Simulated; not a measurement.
**What moves the spin moment of the cell of CoO?**

```yaml
crystal:
  lattice:
    - [0.00000, 2.24956, 2.24956]
    - [2.24956, 0.00000, 2.24956]
    - [2.24956, 2.24956, 0.00000]
  atoms:
    - { symbol: Co, position: [0.00000, 0.00000, 0.00000] }
    - { symbol: O, position: [0.25000, 0.25000, 0.25000] }
```

Atoms are numbered in the order listed.

Conventional cell: a = 4.499 Å, b = 4.499 Å, c = 4.499 Å, α = 90.00°, β = 90.00°, γ = 90.00°. Co (atom 1) is surrounded by 4 O at 1.95 Å. O (atom 2) has 4 Co at 1.95 Å as nearest neighbours.

The structure comes from a relaxation in the same program, started in the zincblende type, and has space group F-43m. Whether it is a known phase or the ground state wasn't checked.

Semilocal functionals without U often leave such compounds metallic or with too small a gap, and the real magnetic order may differ.

Other magnetic orders may lie lower; this is the state that the run reached.

These are results of an electronic-structure code, DFT, PBE, all-electron LAPW, scalar-relativistic, not measurements.

Settings: a Γ-centred 13×13×13 k mesh, Fermi–Dirac smearing of 0.05 eV, basis error target 0.5 meV/atom, spin-polarised from start moments Co1 2 μB.

In this reference run the spin moment of the cell is 2.75 μB. Each change below is made alone, on the same k mesh, with fractional coordinates held unless an atom is moved; x, y and z are the Cartesian axes. Moments of metals move by some hundredths of a μB with the k mesh.

Order the changes by the shift of the spin moment of the cell, most negative first.
A. volume scaled by 1.025
B. volume scaled by 0.95
C. functional r2scan
D. spin-orbit coupling on
E. volume scaled by 1.05
F. volume scaled by 0.975

B (-0.26 μB), F (-0.10 μB), D (-0.01 μB), A (+0.07 μB), E (+0.13 μB), C (+0.25 μB).

Run times: 7 timed runs behind this (inputs of 2 atoms) took 86 s to 14 min of wall time each (median 99 s), on one thread (processor not recorded). Launch command of the longest: `dft run input.yaml --threads 1 --pin off --max-ram 3072MiB --backend cpu --events-out ev --progress --plain --runs-dir out`. The program was a development build.
